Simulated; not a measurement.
**CaSe: one run, from forces to fields**

The system is CaSe, a borrowed structure type, volume estimated. Wanted, at the geometry given: whether it is a metal or has a gap, how the charge is shared and how far the cell is from equilibrium.

Method: DFT, HSE06, no spin polarisation, plane waves, PAW.

## (1) Geometry

Symmetry: Fm-3m, No. 225, cubic system. The conventional cell has a = 6.114 Å, b = 6.114 Å, c = 6.114 Å, α = 90.00°, β = 90.00°, γ = 90.00°. Ca (site symmetry m-3m) has 6 Se at 3.06 Å as nearest neighbours. Se (site symmetry m-3m) has 6 Ca at 3.06 Å as nearest neighbours.

The coordinates stand in the input below.

## (2) The calculation

input.yaml

```yaml
crystal:
  lattice:
    - [0.0, 3.057101, 3.057101]
    - [3.057101, 0.0, 3.057101]
    - [3.057101, 3.057101, 0.0]
  atoms:
    - { symbol: Ca, position: [0.0, 0.0, 0.0] }
    - { symbol: Se, position: [0.5, 0.5, 0.5] }
kpoints:
  mp_grid: { grid: [3, 3, 3], shift: [0, 0, 0] }
magnetization:
  spin_polarized: false
scf:
  occupations: { method: fermi_dirac }
hamiltonian:
  pseudopotentials: { kind: paw }
  xc: hse06
basis:
  ecutwfc: 420
  fft_grid_basis: typed
output:
  forces: true
  stress: true
  eigenvalues: true
  bader: true
  populations: true
  elf: true
  write_potential: true
  volumetric_format: npy
  dos:
    e_range: [-12, 8]
    de: 0.05
    projected: { site_lists: { Ca: [Ca], Se: [Se] } }
```

Q: Predict the outcome of this session. Wanted: largest force; pressure; gap; least direct gap; Bader charges.

The runs gave:

| quantity | value |
| --- | --- |
| largest force | 0.000 eV/Å |
| pressure | -3.3 GPa |
| formation energy (elements from separate runs) | -2.17 eV/atom |
| gap (mesh) | 3.53 eV, indirect |
| least direct gap | 3.77 eV |
| Bader charges | Ca +1.54, Se -1.54 e |

In words: There is a gap of 3.53 eV, with the least direct gap at 3.77 eV. At -3.3 GPa the cell is stretched and would shrink. Set against separate runs on the elements (Ca fcc, Se trigonal (grey) selenium), it forms at -2.17 eV per atom, a bound cell by that test. At the density minimum between Ca and Se (3.06 Å) the ELF is 0.08 and the density 0.14 e/Å³, a closed-shell (ionic or weak) contact.

Against the measured gap of CaSe, 3.85 eV (indirect; 2 K; a printed reference work, monograph, original work of 1988), the calculated 3.53 eV is off by -8.4 %. The calculation is for zero temperature, without spin-orbit coupling, at a pressure of -3.3 GPa, and reads a Kohn-Sham gap on the points sampled.

Caveats: hybrid functional on a coarse k mesh, so gap or metal on the mesh may not be true; the exchange threshold is loose for a stress; the SCF threshold is loose for a stress.

**Sources of the measured values.**

A printed reference work, monograph, original work of 1988 reports, for a bulk crystal of CaSe at 2 K: band gap 3.85 eV (indirect).

Run time: the run behind this (2 atoms in its input) needed 6.3 s of wall time on 2 threads (processor not recorded). The program was a development build.
